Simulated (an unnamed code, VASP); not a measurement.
# One calculation of Cr, two programs

Contents of INCAR:

```
  PREC = Accurate
  ENCUT = 520
  EDIFF = 1E-7
  ISMEAR = -1
  SIGMA = 0.1
  LREAL = F
  LASPH = T
  NELM = 80
  ALGO = Normal
  ISIF = 2
  LWAVE = F
  LCHARG = F
  GGA = RP
  NBANDS = 12
```

Contents of KPOINTS:

```
Automatic mesh
0
Gamma
  25 25 25
```

File POSCAR:

```
Cr
1.0
   -1.4530257883      1.4530257883      1.4530257883
    1.4530257883     -1.4530257883      1.4530257883
    1.4530257883      1.4530257883     -1.4530257883
Cr
1
Direct
    0.0000000000      0.0000000000      0.0000000000
```

Input for the unnamed code:

```yaml
crystal:
  lattice:
    - [-1.4530257883, 1.4530257883, 1.4530257883]
    - [1.4530257883, -1.4530257883, 1.4530257883]
    - [1.4530257883, 1.4530257883, -1.4530257883]
  atoms:
    - { symbol: Cr, position: [0.0, 0.0, 0.0] }
hamiltonian:
  xc: rpbe
  pseudopotentials:
    kind: paw
    paw:
      Cr: "pseudopotentials/Cr.paw"
basis:
  ecutwfc: 420
  fft_grid_basis: typed
kpoints:
  mp_grid: { grid: [25, 25, 25], shift: [0, 0, 0] }
magnetization:
  spin_polarized: false
scf:
  occupations: { method: fermi_dirac, width: 0.1 }
output:
  stress: true
```

Alike in both runs: task single point; functional RPBE; k mesh 25 × 25 × 25; occupations fermi-dirac, width 0.1 eV; no spin polarisation.

|  | VASP | unnamed code |
| --- | --- | --- |
| version | VASP 6.6.1 | unnamed code |
| potentials or method | VASP PAW PBE potentials, release 64 (Cr_pv) | plane waves (420 eV) with PAW, scalar-relativistic |
| plane-wave cutoff (eV) | 520 | 420 |
| valence electrons in the cell | 12 | 14 |

```csv
,VASP,unnamed code,unnamed code less VASP
pressure (GPa),-9.1,-8.8,+0.35
```

With one functional, cell and mesh, what is left measures potentials, basis and numerics. The two sets of potentials don't hold the same shells in valence.

Caveats: the PAW data sets were made with another functional, which shifts forces and pressure a little (VASP); the run has no spin polarisation. Spin polarisation is off, so any magnetic state and its effect on volume and gap are missing.
